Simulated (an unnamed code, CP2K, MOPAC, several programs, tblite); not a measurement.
Energy against volume for an ordered 4-atom cell of ZnSiP2 on the wurtzite lattice (P3m1), at fixed shape and fractional coordinates, computed by several methods (PBE and r2SCAN, where shown, with plane waves in the unnamed code); the cell shown is that of r2SCAN. With free coordinates or axes held, a curve is too stiff, and on another method's shape its minimum isn't the method's own volume. It is trigonal, P3m1 (No. 156); conventional cell a = 3.762 Å, c = 6.240 Å, 19.12 Å³ an atom. Zn has 4 P at 2.28–2.42 Å; Si has 4 P at 2.17–2.37 Å; P has 3 Si at 2.37 Å and 1 Zn at 2.42 Å; P has 1 Si at 2.17 Å and 3 Zn at 2.28 Å. Computed, not measured; no magnetism was allowed, and whether the structure is a known phase isn't checked. Energies count from each curve's lowest point; fits are third-order Birch-Murnaghan.

```
Zn Si P
1.0
     3.76221    0.00000    0.00000
    -1.88111    3.25817    0.00000
     0.00000    0.00000    6.24010
Zn Si P
1 1 2
Direct
  0.33333 0.66667 0.98367
  0.66667 0.33333 0.52281
  0.33333 0.66667 0.37222
  0.66667 0.33333 0.87130
```

Task: PBE, on the shape of its own relaxed cell, gives
```
V (Å³/atom)  E (meV/atom)
     18.393         19.53
     18.980          4.62
     19.567          0.00
     20.154          3.91
     20.741         15.11
```
What equilibrium volume and bulk modulus follow?

Result: V₀ = 19.57 Å³ an atom and B₀ = 78 GPa.

r2SCAN, on the shape of its own relaxed cell:
```tsv
V (Å³/atom)	E (meV/atom)
17.975	21.75
18.549	5.13
19.123	0.00
19.696	4.66
20.270	17.25
```
V₀ = 19.12 Å³ an atom and B₀ = 90 GPa.

PM7 (MOPAC), on the shape of the cell shown, as a cluster of 72 atoms at the zone centre:

| V (Å³/atom) | E (meV/atom) |
| --- | --- |
| 16.828 | 0.00 |
| 17.975 | 54.85 |
| 19.123 | 194.84 |
| 20.270 | 394.70 |
| 21.417 | 632.18 |

The lowest point is an end point, so the minimum isn't bracketed.

PBE/DZVP (CP2K), on the shape of the cell shown:
```csv
V (Å³/atom),E (meV/atom)
16.828,133.39
17.975,39.19
19.123,0.00
20.270,0.03
21.417,27.74
```
V₀ = 19.68 Å³ an atom and B₀ = 79 GPa.

GFN2-xTB (tblite), on the shape of the cell shown, as a cluster of 72 atoms at the zone centre:

| V (Å³/atom) | E (meV/atom) |
| --- | --- |
| 16.828 | 210.08 |
| 17.975 | 97.00 |
| 19.123 | 40.62 |
| 20.270 | 4.60 |
| 21.417 | 0.00 |

The lowest point is an end point, so the minimum isn't bracketed.

Wall times, where recorded: PBE single point in the unnamed code (5 runs, 4 atoms), 2.2 to 2.4 s each on 2 threads; r2SCAN single point in the unnamed code (5 runs, 4 atoms), 5.1 to 5.8 s each on 2 threads. They ran on Arm Neoverse V1. The hosts were shared with other jobs. The unnamed code was a development build.
